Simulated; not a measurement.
Method: DFT PBE, scalar-relativistic, plane waves, PAW. Cutoff 420 eV, Γ-centred meshes of about 0.25 Å⁻¹ or finer for metals and 0.3 Å⁻¹ for insulators (2π included), Gaussian smearing. No spin polarisation.

Temperature and zero-point effects are left out.

Two relaxed structures of Hf₂S:

A.

```
Hf S
1.0
     1.67097    0.96473    6.02758
    -1.67097    0.96473    6.02758
     0.00000   -1.92947    6.02758
Hf S
2 1
Direct
  0.43313 0.43313 0.43313
  0.23409 0.23409 0.23409
  0.99938 0.99938 0.99938
```

B.

```
Hf S
1.0
     3.44642    0.00000    0.00000
    -1.72321    2.98469    0.00000
     0.00000    0.00000    5.68283
Hf S
2 1
Direct
  0.66667 0.33333 0.70821
  0.33333 0.66667 0.29179
  0.00000 0.00000 0.00000
```

Question: Which is lower in energy, and by how much?

Answer: B is lower, by 21 meV/atom. A has the anti-3R molybdenite type, space group R3m (No. 160), 19.4 Å³/atom and no gap on its mesh; B has the anti-cadmium iodide type, space group P-3m1 (No. 164), 19.5 Å³/atom and no gap. In A, Hf on its first site is surrounded by 3 S at 2.65 Å, 3 Hf at 3.10 Å, 6 Hf at 3.34 Å and 1 Hf at 3.60 Å; Hf on its second site has 3 S at 2.63 Å, 3 Hf at 3.10 Å, 6 Hf at 3.34 Å and 1 Hf at 3.60 Å; S is surrounded by 6 Hf at 2.63–2.65 Å and 6 S at 3.34 Å. In B, around Hf lie 3 S at 2.59 Å, 3 Hf at 3.09 Å and 6 Hf at 3.45 Å; S has 6 Hf at 2.59 Å. Both come from trial cells of a structure search, whose lowest cell (P6_3/mmc, 19.6 Å³/atom) lies 28 meV/atom below the lower of the two.

For metals, differences of a few meV/atom aren't resolved. Spin–orbit coupling, which can matter for Hf, is left out. Cells relaxed within their symmetry can be saddle points. Some structure types and database cells were kept out of the candidates from the start, so a known form may be missing.

Cost: 3 of the runs behind this (PBE cell relaxation; inputs of 3 to 6 atoms) took 64 s to 4 min of wall time each, on one thread of Arm Neoverse V1. Launch command: `dft run input.yaml --threads 1 --pin off --max-ram 2560MiB --backend cpu --events-out ev --progress --plain --runs-dir out`. The hosts were shared, and the program was a development build.
